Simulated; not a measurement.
An input:

```yaml
crystal:
  lattice:
    - [2.483279406, 0.0, 0.0]
    - [-1.241639703, 2.1505830503, 0.0]
    - [0.0, 0.0, 7.9932105925]
  atoms:
    - { symbol: Fe, position: [1.0, 1.0, 0.0] }
    - { symbol: Fe, position: [0.0, 0.0, 0.5] }
    - { symbol: Fe, position: [0.3333333333, 0.6666666667, 0.25] }
    - { symbol: Fe, position: [0.6666666667, 0.3333333333, 0.75] }
hamiltonian:
  xc: pbe
  pseudopotentials:
    kind: paw
    paw:
      Fe: "pseudopotentials/Fe.paw"
basis:
  ecutwfc: 420
  fft_grid_basis: typed
kpoints:
  mp_grid: { grid: [17, 17, 5], shift: [0, 0, 0] }
magnetization:
  spin_polarized: false
scf:
  occupations: { method: fermi_dirac, width: 0.1 }
  lower_state_search: "off"
output:
  stress: true
```

Output

```
Engine: dft, x86_64-unknown-linux-gnu
Pseudopotentials: kind: paw
Pseudopotential: Fe, paw, valence charge 16, recommended cutoff 420 eV (normal) 
Functional definition: PBE
  parameter kappa = 0.804
  parameter beta = 0.06672455060314922
  exchange = pbe_x(kappa = kappa, mu = beta*pi^2/3)
  correlation = pbe_c(beta = beta)
Crystal: 4 atoms, lattice volume = 42.688 Å³
Basis set: ecut = 420 eV, 813 PW (Γ)
Bands: 39, of which v1, the nominal top of the filled ones, is band 32 counted from 1 (31 counted from 0)
Symmetry: 24 space group operations
Space group: P63/mmc (ITA 194), of the structure as read, at distance tolerance 3.5e-5 Å
k-points: 99 of 1445
Non-local potential: Fe, projectors of the file, l = 0: 3, l = 1: 2, l = 2: 3, l = 3: 1
PAW form: soft (Blöchl's): semilocal exchange-correlation on the pseudo side does not see the compensation charge
PAW one-centre angular grid: Fe, 590 points (default); XC on 64 Gauss nodes
Initial density: superposition of atomic densities (neutral atoms: chi_scale 0, normalization atom), corrected by the library's trained network
Initial wavefunctions: pseudopotential atomic-orbital guess
Functional: x = pbe(κ = 0.804, μ = 0.2195149727645171), c = pbe(β = 0.06672455060314922)
SCF iter   1: F=—  HF=-17921.466127 eV  |F-HF|=—  |Δ(HF+E_count)|=         —  Δρ=2.07e-2  dr2=2.19e-1  ethr=1.77e-3  ⟨swp⟩=5.1  Hψ=26368  notcnv=0  defer=182
automatic band count: the SCF goes on with 46 bands, as 39 were too few: the levels above may hold too much charge
SCF iter   2: F=—  HF=-17921.464587 eV  |F-HF|=—  |Δ(HF+E_count)|=   1.54e-3  Δρ=1.60e-2  dr2=1.40e-1  ethr=3.42e-4  ⟨swp⟩=1.0  Hψ=5347  notcnv=0  defer=203
SCF iter   3: F=—  HF=-17921.461018 eV  |F-HF|=—  |Δ(HF+E_count)|=   3.57e-3  Δρ=3.52e-3  dr2=3.71e-3  ethr=2.19e-4  ⟨swp⟩=1.0  Hψ=4290  notcnv=0  defer=203
SCF iter   4: F=—  HF=-17921.460773 eV  |F-HF|=—  |Δ(HF+E_count)|=   2.44e-4  Δρ=9.94e-4  dr2=1.86e-4  ethr=5.80e-6  ⟨swp⟩=1.2  Hψ=4478  notcnv=0  defer=203
SCF iter   5: F=—  HF=-17921.460707 eV  |F-HF|=—  |Δ(HF+E_count)|=   6.62e-5  Δρ=2.01e-4  dr2=7.25e-6  ethr=2.91e-7  ⟨swp⟩=2.1  Hψ=5812  notcnv=0  defer=203
SCF iter   6: F=—  HF=-17921.460717 eV  |F-HF|=—  |Δ(HF+E_count)|=   9.71e-6  Δρ=3.51e-5  dr2=2.42e-7  ethr=1.13e-8  ⟨swp⟩=2.1  Hψ=5972  notcnv=0  defer=203
SCF iter   7: F=-17921.460717 eV  HF=-17921.460717 eV  |F-HF|=1.83e-9  |Δ(HF+E_count)|=   3.04e-8  Δρ=4.40e-6  dr2=1.45e-9  ethr=1.56e-10  ⟨swp⟩=4.1  Hψ=14816  notcnv=0
SCF 1 converged in 7 iterations: F = -17921.460717 eV  dr2 = 1.45e-9
SCF converged after 7 iterations
Free energy (F): -17921.460717 eV
Harris-Foulkes:  -17921.460717 eV  (|F-HF|=1.83e-9)
Internal energy: -17921.226521 eV  (E = F + TS)
E sigma→0 (E₀):  -17921.343619 eV
Entropy (-TS):   -0.234195 eV (-58.549 meV/atom)
Fermi energy:    19.941101 eV
--- Per-component energies (eV) ---
  E_band       = -771.495005
  E_kinetic    = 1413.923905
  E_local      = -7930.079572  (includes V_loc(G=0)·N_el)
  E_nonlocal   = 855.283297
  E_hartree    = 3341.174573
  E_xc         = -475.770614
  E_vxc        = -612.989300  (∫ρ·V_xc dr)
  E_paw        = -5454.321917  (= ΣΔE_a)
  E_vpaw       = -1179.985114  (= ΣTr[D̂ρ^β])
  E_aug_tail   = 0.003108  (compensation charges beyond the density's cutoff)
  E_ewald      = -9671.439301
  E_smearing   = -0.234195  (= −TS)
  E_closure    = 0.000000  (closes the sum)
  Σ components = -17921.460717   (vs F -17921.460717, Δ=0.00e0)
--- Stress (GPa, compression-positive) ---
      -10.148306       0.000000       0.000000
        0.000000     -10.148306       0.000000
        0.000000       0.000000     -10.352914
  P = ⅓ Tr σ = -10.2165 GPa (-102.165 kbar)
```

Command:

```sh
dft run input.yaml --threads 1 --pin off --max-ram 3584MiB --backend cpu --events-out ev --progress --plain --runs-dir out
```

On 1 thread of Intel(R) Xeon(R) Platinum 8259CL CPU @ 2.50GHz (Skylake/Cascade Lake) (shared host) this took about 13 s of wall time and 12 s of CPU time.
